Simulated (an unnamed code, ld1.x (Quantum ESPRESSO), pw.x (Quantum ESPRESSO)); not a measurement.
**Equation-of-state test of one TM potential (chromium)**

```json
{"Element": "chromium", "Generator": "ld1.x (Quantum ESPRESSO) 7.5", "Type": "norm-conserving Troullier–Martins (Kleinman–Bylander form)", "Functional": "PBEsol", "Relativity": "scalar-relativistic", "Frozen core": "[Ar]", "Valence charge": "6", "Reference configuration": "3d5 4s0 4p0 (charge +1)", "Partial waves": "4s (bound, empty): rc 2.85 bohr; 4p (bound, empty): rc 3.60 bohr; 3d (bound): rc 1.70 bohr", "Local potential": "all-electron potential smoothed inside 2.00 bohr (lloc = -1)", "Core correction": "none"}
```

Crystal test: diamond Cr in pw.x 7.5, no spin, 9³ k-points, Fermi–Dirac smearing 0.01 Ry, cutoffs 120/480 Ry. The lattice is a test structure that the element need not adopt, and mesh and smearing are coarse. Spin polarisation and strong correlation are left out, which matters for this element.

pw.x input:

```
&control
  calculation='scf', prefix='x', pseudo_dir='./', outdir='./tmp', tstress=.true., disk_io='low'
/
&system
  ibrav=0, nat=2, ntyp=1, ecutwfc=120, ecutrho=480, nbnd=14,
  occupations='smearing', smearing='fd', degauss=0.01
/
&electrons
  conv_thr=1e-09, mixing_beta=0.4, electron_maxstep=70
/
ATOMIC_SPECIES
Cr 1.0 Cr.UPF
CELL_PARAMETERS angstrom
  0.00000000 2.50839842 2.50839842
  2.50839842 0.00000000 2.50839842
  2.50839842 2.50839842 0.00000000
ATOMIC_POSITIONS crystal
Cr 0.0000 0.0000 0.0000
Cr 0.2500 0.2500 0.2500
K_POINTS automatic
9 9 9 0 0 0
```

```bash
pw.x < Cr.scf.in > Cr.scf.out
```

Question: How does the run end?

Answer: It converges; the pressure is -9.27 GPa against 0.01 GPa from all-electron LAPW. The largest radius (3.60 bohr) exceeds half the bond length (2.05 bohr), so the spheres overlap, which is one possible source of error among others. This is a poor potential for the solid. Atomic configuration tests: 2 of 7 tests not solved or not reliable. The logarithmic derivative shows an extra or strongly shifted pseudo pole above the reference energy (s near 0.19 Ry). The log shows:

```
     kinetic-energy cutoff     =     120.0000  Ry
     charge density cutoff     =     480.0000  Ry
     scf convergence threshold =      1.0E-09
     Exchange-correlation= PBESOL
     number of k points=    35  Fermi-Dirac smearing, width (Ry)=  0.0100
     iteration #  1     ecut=   120.00 Ry     beta= 0.40
     total energy              =     -38.37289824 Ry
     estimated scf accuracy    <       5.94587352 Ry
     iteration #  2     ecut=   120.00 Ry     beta= 0.40
     total energy              =     -39.47017538 Ry
     estimated scf accuracy    <       0.03295133 Ry
     iteration #  3     ecut=   120.00 Ry     beta= 0.40
     total energy              =     -39.47509619 Ry
     estimated scf accuracy    <       0.00934302 Ry
     iteration #  4     ecut=   120.00 Ry     beta= 0.40
     total energy              =     -39.47595993 Ry
     estimated scf accuracy    <       0.00334601 Ry
     [... 4 iterations left out ...]
     iteration #  9     ecut=   120.00 Ry     beta= 0.40
     total energy              =     -39.47726977 Ry
     estimated scf accuracy    <       0.00000076 Ry
     iteration # 10     ecut=   120.00 Ry     beta= 0.40
     total energy              =     -39.47726959 Ry
     estimated scf accuracy    <       0.00000047 Ry
     iteration # 11     ecut=   120.00 Ry     beta= 0.40
     total energy              =     -39.47726968 Ry
     estimated scf accuracy    <          1.0E-09 Ry
     iteration # 12     ecut=   120.00 Ry     beta= 0.40
     the Fermi energy is     8.2121 ev
!    total energy              =     -39.47726969 Ry
     estimated scf accuracy    <          1.1E-10 Ry
     smearing contrib. (-TS)   =      -0.01628779 Ry
     The total energy is F=E-TS. E is the sum of the following terms:
     one-electron contribution =       4.01939507 Ry
     hartree contribution      =       7.54272222 Ry
     xc contribution           =     -10.11231456 Ry
     ewald contribution        =     -40.91078463 Ry
     convergence has been achieved in  12 iterations
          total   stress  (Ry/bohr**3)                   (kbar)     P=      -92.74
```

Time and hardware: one of the runs behind this took 4 s on one thread of Arm Neoverse V1. The host was shared, so the time is rough.
